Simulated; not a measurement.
**YbS (rocksalt): exact exchange against the cheap answer (a further series)**

How far do hybrid functionals move YbS (rocksalt) from its cheap description, and at what price?

Computed with the unnamed code (DFT at several levels, plane waves, PAW, unless a step's input says otherwise).

**1. The system as given**

Symmetry: Fm-3m, No. 225, cubic system. Conventional cell: a = 5.677 Å, b = 5.677 Å, c = 5.677 Å, α = 90.00°, β = 90.00°, γ = 90.00°. Yb (site symmetry m-3m) has 6 S at 2.84 Å as nearest neighbours. S (site symmetry m-3m) has 6 Yb at 2.84 Å as nearest neighbours.

Coordinates:

```
Yb S
1.0
     0.00000    2.83850    2.83850
     2.83850    0.00000    2.83850
     2.83850    2.83850    0.00000
Yb S
1 1
Direct
  0.50000 0.50000 0.50000
  0.00000 0.00000 0.00000
```

At PBE, an earlier run found -2.80 GPa for this cell of 22.870 Å³/atom (8×8×8 mesh), metallic.

The cell stays fixed from here on.

Levels to run, all on a 6×6×6 mesh: HSE06; HSE06 form (screening 0.3 Å⁻¹); PBE0 form (fraction 0.5). Hardware: 4 threads of Arm Neoverse N1, shared host.

An earlier series ran PBE on this mesh: volume 22.870 Å³/atom, pressure -2.75 GPa, no gap.

**2. HSE06**

Contents of input.yaml:

```yaml
crystal:
  lattice:
    - [0.0, 2.838498843, 2.838498843]
    - [2.838498843, 0.0, 2.838498843]
    - [2.838498843, 2.838498843, 0.0]
  atoms:
    - { symbol: Yb, position: [0.5, 0.5, 0.5] }
    - { symbol: S, position: [0.0, 0.0, 0.0] }
basis:
  ecutwfc: 420
  ecutrho_ratio: 4
kpoints:
  mp_grid: { grid: [6, 6, 6] }
hamiltonian:
  xc: hse06
scf:
  occupations: { method: gaussian, width: 0.05 }
  n_extra_bands: 9
output:
  forces: true
  stress: true
  eigenvalues: true
  populations: true
  hubbard: { sites: [{ species: Yb, l: f }] }
  dos: { projected: true, de: 0.02 }
```

Run with:

```bash
$ dft run input.yaml --threads 4 --pin off --max-ram 6144MiB --backend cpu --events-out ev --progress --plain --runs-dir out
```

Output:

```text
Warning: output.stress: scf.convergence.dr2_threshold = 1e-7 eV (the SCF's general default) is looser than the 2e-10 eV advised for a printed stress (1e-10 eV for each atom of the cell: 2). What an SCF threshold leaves in a stress goes as its square root, and in the free energy as the threshold itself, and one threshold admits the most on a small cell: of the crystals measured, under no hybrid functional and no lock of the moments, on runs that ended without the residual-converged pass, on stresses that held no estimate of that error, the worst erred by over 100 MPa in a component at 1e-7 eV an atom and by under 5 at 1e-10. Set scf.convergence.dr2_threshold to 2e-10 eV or tighter. The threshold is an SCF's pass mark: one that does not reach it within its budget of iterations ends unconverged, or closes short of it on a stop that the run arms, and scf.convergence.dr2_threshold's page says what that costs each kind of run
Warning: output.stress: scf.exx.energy_threshold = 1e-6 eV is looser than the 2e-8 eV advised for a stress under a hybrid functional (1e-8 eV for each atom of the cell: 2). Every SCF of the exchange loop can meet its threshold on dr2 while the loop round them stops early: no threshold on dr2 bounds what that leaves in the stress. Set scf.exx.energy_threshold to 2e-8 eV or tighter. The threshold is the loop's pass mark: a loop that does not reach it within its budget of cycles ends unconverged, and scf.exx.energy_threshold's page has the law
Warning: RAYON_NUM_THREADS=4 ignored (pool sized by the plan → 4); use --threads N
Yb: projections on atomic orbitals take those of the free atom [Kr 4d10] 4f14 5s2 5p6 5d0 6s2, of charge +0.00 (hamiltonian.pseudopotentials.projection_atoms); the dataset's partial waves leave at most 1.5e-4 of an orbital's norm unspanned inside its sphere
scf.n_extra_bands = 9 over 15 filled bands (N_el = 30.0): the run solves 24 bands
Engine: dft, aarch64-unknown-linux-gnu
Pseudopotentials: kind: paw
Pseudopotential: Yb, paw, valence charge 24, recommended cutoff 420 eV (normal), Yb.paw
Pseudopotential: S, paw, valence charge 6, recommended cutoff 420 eV (normal), S.paw
Functional definition: HSE06
  parameter a = 0.25
  parameter omega = 0.11/bohr
  exchange = pbe_x - a*pbe_x_sr(omega) + a*exact_x_sr(omega)
  correlation = pbe_c
Crystal: 2 atoms, lattice volume = 45.740 Å³
Basis set: ecut = 420 eV, 893 PW (Γ), exchange–correlation on 54×54×54 points (8 copies of the dense FFT grid, shifted against one another)
Bands: 24, of which v1, the nominal top of the filled ones, is band 15 counted from 1 (14 counted from 0)
Symmetry: 48 space group operations
Space group: Fm-3m (ITA 225), of the structure as read, at distance tolerance 3.6e-5 Å
k-points: 16 of 216
Non-local potential: Yb, projectors of the file, l = 0: 3, l = 1: 2, l = 2: 2, l = 3: 3
Non-local potential: S, projectors of the file, l = 0: 2, l = 1: 2, l = 2: 2
PAW form: soft (Blöchl's): semilocal exchange-correlation on the pseudo side does not see the compensation charge
PAW frozen core: Yb, regenerated for the run's functional, and the local potential with it (the file was generated under x = pbe(κ = 0.804, μ = 0.2195149727645171), c = pbe(β = 0.06672455060314922))
PAW frozen core: S, regenerated for the run's functional, and the local potential with it (the file was generated under x = pbe(κ = 0.804, μ = 0.2195149727645171), c = pbe(β = 0.06672455060314922))
PAW one-centre angular grid: Yb, 590 points (default); XC on 64 Gauss nodes
PAW one-centre angular grid: S, 110 points (default); XC on 64 Gauss nodes
Initial density: superposition of atomic densities (neutral atoms: chi_scale 0, normalization atom), corrected by the library's trained network
Initial wavefunctions: pseudopotential atomic-orbital guess
Functional: x = pbe(κ = 0.804, μ = 0.2195149727645171), c = pbe(β = 0.06672455060314922), warm-up for x = pbe(κ = 0.804, μ = 0.2195149727645171) + 0.25 (exact − pbe) at short range (hse, ω = 0.20786987370883472 Å⁻¹), c = pbe(β = 0.06672455060314922); HSE06 as pw.x's `hse` composes it (authors' and Libxc's form: `xc: wpbeh`)
SCF iter   1: F=—  HF=-14701.317533 eV  |F-HF|=—  |Δ(HF+E_count)|=         —  Δρ=1.27e-2  dr2=6.35e-2  ethr=1.77e-3  ⟨swp⟩=8.7  Hψ=1742  notcnv=0
preconditioner: auto → none  [insulator: Δε(μ)=0.102 eV  Ē_g=13.098 eV  σ=0.050 eV  W_gap=0.82  n_scr=14 (ndim 8)  ℏωp=29.1 eV  f_vac=0.000  D(μ)=0.46/eV (n_scr^D=0)]
iter 2 solved again at ethr=1.21e-5 eV; its pass at ethr=2.12e-4 eV (dr2=3.63e-3 eV) is discarded
SCF iter   2: F=—  HF=-14701.304977 eV  |F-HF|=—  |Δ(HF+E_count)|=   1.26e-2  Δρ=2.18e-3  dr2=2.66e-3  ethr=1.21e-5  ⟨swp⟩=4.4  Hψ=1605  notcnv=0  defer=5
eigensolver tolerance schedule: the retry pair's looser diagonalisation over-reported the residual by 0.36 of it (diagonalisation noise at 0.39 of the residual, at the tolerance the schedule requests for it); recorded, not acted on — ethr = c·dr2/N_el stays at c = 1.0e-1
SCF iter   3: F=—  HF=-14701.303971 eV  |F-HF|=—  |Δ(HF+E_count)|=   1.01e-3  Δρ=6.04e-4  dr2=1.81e-4  ethr=8.88e-6  ⟨swp⟩=2.3  Hψ=649  notcnv=0  defer=3
SCF iter   4: F=—  HF=-14701.303867 eV  |F-HF|=—  |Δ(HF+E_count)|=   1.04e-4  Δρ=1.00e-4  dr2=3.74e-6  ethr=6.03e-7  ⟨swp⟩=3.9  Hψ=782  notcnv=0  defer=3
SCF iter   5: F=—  HF=-14701.303864 eV  |F-HF|=—  |Δ(HF+E_count)|=   2.62e-6  Δρ=3.98e-5  dr2=8.65e-7  ethr=1.25e-8  ⟨swp⟩=4.4  Hψ=1007  notcnv=0  defer=1
SCF iter   6: F=—  HF=-14701.303864 eV  |F-HF|=—  |Δ(HF+E_count)|=   1.11e-7  Δρ=6.59e-6  dr2=2.48e-8  ethr=2.88e-9  ⟨swp⟩=2.1  Hψ=630  notcnv=0  defer=1
SCF iter   7: F=-14701.303864 eV  HF=-14701.303864 eV  |F-HF|=2.40e-10  |Δ(HF+E_count)|=   3.53e-9  Δρ=9.44e-7  dr2=3.57e-10  ethr=8.28e-11  ⟨swp⟩=4.4  Hψ=874  notcnv=0  defer=1
SCF 1 converged in 7 iterations: F = -14701.303864 eV  dr2 = 3.57e-10
Initial density: handed on by an earlier stage of this run
Initial wavefunctions: those handed on with the density
Functional: x = pbe(κ = 0.804, μ = 0.2195149727645171) + 0.25 (exact − pbe) at short range (hse, ω = 0.20786987370883472 Å⁻¹), c = pbe(β = 0.06672455060314922); HSE06 as pw.x's `hse` composes it (authors' and Libxc's form: `xc: wpbeh`)
Exchange kernel: α = 0.2500, screened, ω = 0.2079 Å⁻¹, Wigner–Seitz truncation, v(0) = 1046.6490 eV·Å³, q-mesh 6×6×6, nearest image of the exchange supercell L = 24.09 Å, pair-density grid 15×15×15, without the augmentation charges, whose exchange is taken in its separable form by FFT convolution over the k-point mesh (sized by the pseudopotential files, 24×24×24 at the most), smooth part of the exact exchange by density-matrix convolution
Frozen-core exchange: fock
iter 1 solved again at ethr=1.93e-3 eV; its pass at ethr=1.00e-1 eV (dr2=5.79e-1 eV) is discarded
SCF iter   1: F=—  HF=-14701.305105 eV  |F-HF|=—  |Δ(HF+E_count)|=         —  Δρ=4.47e-2  dr2=8.13e-1  ethr=1.93e-3  ⟨swp⟩=3.4  Hψ=1602  notcnv=0
eigensolver tolerance schedule calibrated: the retry pair's looser diagonalisation under-reported the residual by θ = 0.22 (0.13/decade); ethr = c·dr2/N_el runs at the constant in force after the calibration composes with the one it found (an armed cap, an earlier calibration), c = 6.3e-2
preconditioner: auto → none  [insulator: Δε(μ)=2.146 eV  Ē_g=16.041 eV  σ=0.050 eV  W_gap=1.00  n_scr=14 (ndim 8)  ℏωp=29.1 eV  f_vac=0.000  D(μ)=0.00/eV (n_scr^D=0)]
[... 10 lines left out ...]
SCF iter  12: F=-14700.943636 eV  HF=-14700.943637 eV  |F-HF|=6.77e-7  |Δ(HF+E_count)|=   1.72e-5  Δρ=3.54e-5  dr2=6.29e-6  ethr=1.56e-7  ⟨swp⟩=4.1  Hψ=918  notcnv=0
SCF 2 stopped early in 12 iterations: F = -14700.943636 eV  dr2 = 6.29e-6
hybrid outer 1: dexx = +3.570e-2 eV, tail = 3.98e-4 eV
Exchange kernel: α = 0.2500, screened, ω = 0.2079 Å⁻¹, Wigner–Seitz truncation, v(0) = 1046.6490 eV·Å³, q-mesh 6×6×6, nearest image of the exchange supercell L = 24.09 Å, pair-density grid 15×15×15, without the augmentation charges, whose exchange is taken in its separable form by FFT convolution over the k-point mesh (sized by the pseudopotential files, 24×24×24 at the most), smooth part of the exact exchange by density-matrix convolution
Frozen-core exchange: fock
SCF iter   1: F=—  HF=-14700.941193 eV  |F-HF|=—  |Δ(HF+E_count)|=         —  Δρ=2.57e-4  dr2=1.16e-5  ethr=6.63e-6  ⟨swp⟩=3.1  Hψ=913  notcnv=0
preconditioner: auto → none  [insulator: Δε(μ)=0.954 eV  Ē_g=15.043 eV  σ=0.050 eV  W_gap=1.00  n_scr=14 (ndim 8)  ℏωp=29.1 eV  f_vac=0.004  D(μ)=0.00/eV (n_scr^D=0)]
SCF iter   2: F=—  HF=-14700.941195 eV  |F-HF|=—  |Δ(HF+E_count)|=   1.92e-6  Δρ=1.33e-4  dr2=4.24e-6  ethr=3.62e-8  ⟨swp⟩=4.1  Hψ=873  notcnv=0
SCF iter   3: F=—  HF=-14700.941194 eV  |F-HF|=—  |Δ(HF+E_count)|=   9.07e-7  Δρ=2.47e-5  dr2=7.49e-7  ethr=1.18e-8  ⟨swp⟩=4.0  Hψ=890  notcnv=0
SCF iter   4: F=—  HF=-14700.941198 eV  |F-HF|=—  |Δ(HF+E_count)|=   3.89e-6  Δρ=1.78e-5  dr2=1.27e-7  ethr=6.49e-10  ⟨swp⟩=4.4  Hψ=1134  notcnv=0
SCF iter   5: F=—  HF=-14700.941198 eV  |F-HF|=—  |Δ(HF+E_count)|=   2.80e-8  Δρ=2.05e-6  dr2=1.23e-8  ethr=3.38e-10  ⟨swp⟩=3.0  Hψ=808  notcnv=0
SCF iter   6: F=—  HF=-14700.941198 eV  |F-HF|=—  |Δ(HF+E_count)|=   8.02e-8  Δρ=5.93e-6  dr2=1.23e-8  ethr=5.15e-12  ⟨swp⟩=5.0  Hψ=1166  notcnv=0
SCF iter   7: F=-14700.941198 eV  HF=-14700.941198 eV  |F-HF|=3.89e-10  |Δ(HF+E_count)|=   4.28e-9  Δρ=9.65e-7  dr2=5.38e-10  ethr=5.15e-12  ⟨swp⟩=4.0  Hψ=976  notcnv=0
SCF 3 converged in 7 iterations: F = -14700.941198 eV  dr2 = 5.38e-10
  Residual-converged pass: ⟨swp⟩=2.0  Hψ=544  notcnv=0  max |occ|·‖R‖ = 2.4e-6 eV (tolerance 2.4e-6 eV)  dr2=5.37e-10  dr2_onsite=1.76e-10  max |Δocc| = 7.1e-54
hybrid outer 2: dexx = +4.893e-6 eV, tail = 1.09e-6 eV, Δε = 1.45e-2 eV (about 1.13e-3 eV left of the loop's levels)
Exchange kernel: α = 0.2500, screened, ω = 0.2079 Å⁻¹, Wigner–Seitz truncation, v(0) = 1046.6490 eV·Å³, q-mesh 6×6×6, nearest image of the exchange supercell L = 24.09 Å, pair-density grid 15×15×15, without the augmentation charges, whose exchange is taken in its separable form by FFT convolution over the k-point mesh (sized by the pseudopotential files, 24×24×24 at the most), smooth part of the exact exchange by density-matrix convolution
Frozen-core exchange: fock
SCF iter   1: F=—  HF=-14700.941199 eV  |F-HF|=—  |Δ(HF+E_count)|=         —  Δρ=4.37e-6  dr2=2.80e-9  ethr=1.81e-8  ⟨swp⟩=3.1  Hψ=786  notcnv=0
preconditioner: auto → none  [insulator: Δε(μ)=0.957 eV  Ē_g=15.045 eV  σ=0.050 eV  W_gap=1.00  n_scr=14 (ndim 8)  ℏωp=29.1 eV  f_vac=0.004  D(μ)=0.00/eV (n_scr^D=0)]
SCF iter   2: F=-14700.941199 eV  HF=-14700.941199 eV  |F-HF|=6.91e-11  |Δ(HF+E_count)|=   1.06e-9  Δρ=1.00e-6  dr2=4.57e-10  ethr=8.21e-12  ⟨swp⟩=4.2  Hψ=1037  notcnv=0
SCF 4 converged in 2 iterations: F = -14700.941199 eV  dr2 = 4.57e-10
  Residual-converged pass: ⟨swp⟩=2.4  Hψ=598  notcnv=0  max |occ|·‖R‖ = 2.1e-6 eV (tolerance 2.4e-6 eV)  dr2=4.58e-10  dr2_onsite=2.03e-10  max |Δocc| = 1.0e-49
hybrid outer 3: dexx = +3.497e-9 eV, tail = 1.91e-9 eV, Δε = 3.90e-4 eV (about 5.45e-5 eV left of the loop's levels), ΔF = 3.79e-29 eV/Å (tail 4.13e-29)
hybrid SCF converged: 3 outer / 21 inner (+7 warm-up), last move |dexx| = 3.50e-9 eV, tail = 1.91e-9 eV
Stability not checked: this state was not tested for a lower state beside it, because the functional holds exact exchange (a hybrid, or Hartree-Fock), whose exchange loop this test does not read (fock_operator; see scf.lower_state_search)
Free energy (F): -14700.941199 eV
Frozen-core exchange: fock
Harris-Foulkes:  -14700.941199 eV  (|F-HF|=6.91e-11)
Internal energy: -14700.941199 eV  (E = F + TS)
E sigma→0 (E₀):  -14700.941199 eV
Fermi energy:    11.379119 eV
--- Per-component energies (eV) ---
  E_band       = 21.999589
  E_kinetic    = 457.325596
  E_local      = -6372.936807  (includes V_loc(G=0)·N_el)
  E_nonlocal   = 582.785167
  E_hartree    = 2801.389951
  E_xc         = -208.437500
  E_vxc        = -231.361464  (∫ρ·V_xc dr)
  E_exx        = -109.536590  (= α·E_x^exact, valence–valence)
  E_paw        = -7896.559999  (= ΣΔE_a)
  E_vpaw       = 202.479860  (= ΣTr[D̂ρ^β])
  E_aug_tail   = 0.000005  (compensation charges beyond the density's cutoff)
  E_ewald      = -3956.643032
  E_core_change = 1.672013  (= ΣΔE_core)
  E_smearing   = -0.000000  (= −TS)
  E_closure    = 0.000000  (closes the sum)
  Σ components = -14700.941199   (vs F -14700.941199, Δ=1.82e-12)
--- Forces (eV/Å), atoms counted from 1 ---
  atom   1  Yb     0.00000000    -0.00000000     0.00000000
  atom   2  S      0.00000000    -0.00000000    -0.00000000
  max |Σ_I F_I| component: 9.35e-29 eV/Å
--- Stress (GPa, compression-positive) ---
        1.025823       0.000000       0.000000
        0.000000       1.025823      -0.000000
       -0.000000       0.000000       1.025823
  P = ⅓ Tr σ = 1.0258 GPa (10.258 kbar)
--- Band table (eV; the first three rows and the last of 16) ---
  k-point 0: bands = ["-41.5693", "-12.8198", "-12.8198", "-12.8198", "-3.9323", "8.4045", "8.4045", "8.4045", "10.3852", "10.5003", "10.5003", "10.5003", "10.9005", "10.9005", "10.9005", "13.5915", "14.3247", "14.3247", "14.3247", "15.3856", "15.3856", "20.6027", "27.0381", "27.0381"]
  k-point 1: bands = ["-41.5674", "-12.8992", "-12.8245", "-12.8245", "-3.6621", "7.3643", "8.0960", "8.0960", "10.3922", "10.4724", "10.4724", "10.5007", "10.6601", "10.7098", "10.7098", "14.1595", "14.9042", "14.9042", "15.2505", "16.3782", "16.3782", "21.9435", "24.3143", "25.3153"]
  k-point 2: bands = ["-41.5635", "-13.0507", "-12.8339", "-12.8339", "-3.0782", "5.7467", "7.5429", "7.5429", "10.3965", "10.4244", "10.4244", "10.5016", "10.5183", "10.5273", "10.5273", "14.6534", "16.3765", "16.3765", "17.2840", "18.5657", "18.5657", "21.4000", "22.4146", "22.4146"]
  k-point 15: bands = ["-41.5591", "-13.0067", "-12.9400", "-12.9203", "-3.0401", "6.6747", "7.0199", "7.2861", "10.4228", "10.4491", "10.4529", "10.4762", "10.4781", "10.4874", "10.5673", "13.5917", "16.1428", "16.8368", "18.2338", "19.2651", "19.3039", "21.6617", "23.3957", "23.4371"]
--- Löwdin populations: 2 sites ---
  site symbol       q [e]
     0     Yb     23.7492
     1      S      6.2158
  spilling = 0.001164 (of n_electrons = 30.000000)
--- Occupation matrices: 1 shell (Löwdin-built; ε = 2.00e-2, provisional) ---
  Yb0 f_4F: site group Oh (m-3m)
  Yb0 f_4F -      Tr n = 6.9803  λ = 0.996 0.996 0.996 0.998 0.998 0.998 0.998  [7× z3 0.14 (T1u 0.43) T1u(0.43)]
  Tr n, λ and their labels are of the run-group-symmetrised matrices; stabiliser: 96 of 96 elements of G0×{1,Θ} (closed), max defect 5.7e-15 at τ = 4.2e-3
```

Wall time 26 s (4 threads of Arm Neoverse N1, shared host); peak memory 1.4 GiB.

Read off: volume 22.870 Å³/atom, pressure 1.03 GPa, mesh gap 0.96 eV.

States per cell in windows of 1 eV (zero at the valence-band top), total and by projection:

```tsv
from	to	total	Yb 4f	S 3p	Yb 5d
-7	-6	0.00	0.00	0.00	0.00
-6	-5	0.66	0.00	0.41	0.16
-5	-4	1.26	0.01	0.91	0.19
-4	-3	3.78	0.12	2.98	0.59
-3	-2	0.30	0.03	0.24	0.02
-2	-1	0.00	0.00	0.00	0.00
-1	0	14.00	13.78	0.12	0.08
0	1	0.00	0.00	0.00	0.00
1	2	0.12	0.00	0.01	0.11
2	3	0.52	0.01	0.04	0.42
3	4	1.15	0.01	0.09	0.81
```

The projection uses the shells of the potentials' files: it has no valence p orbitals on Yb, so such weight is missing from the shares.

(Part 1 of 3 ends here.)
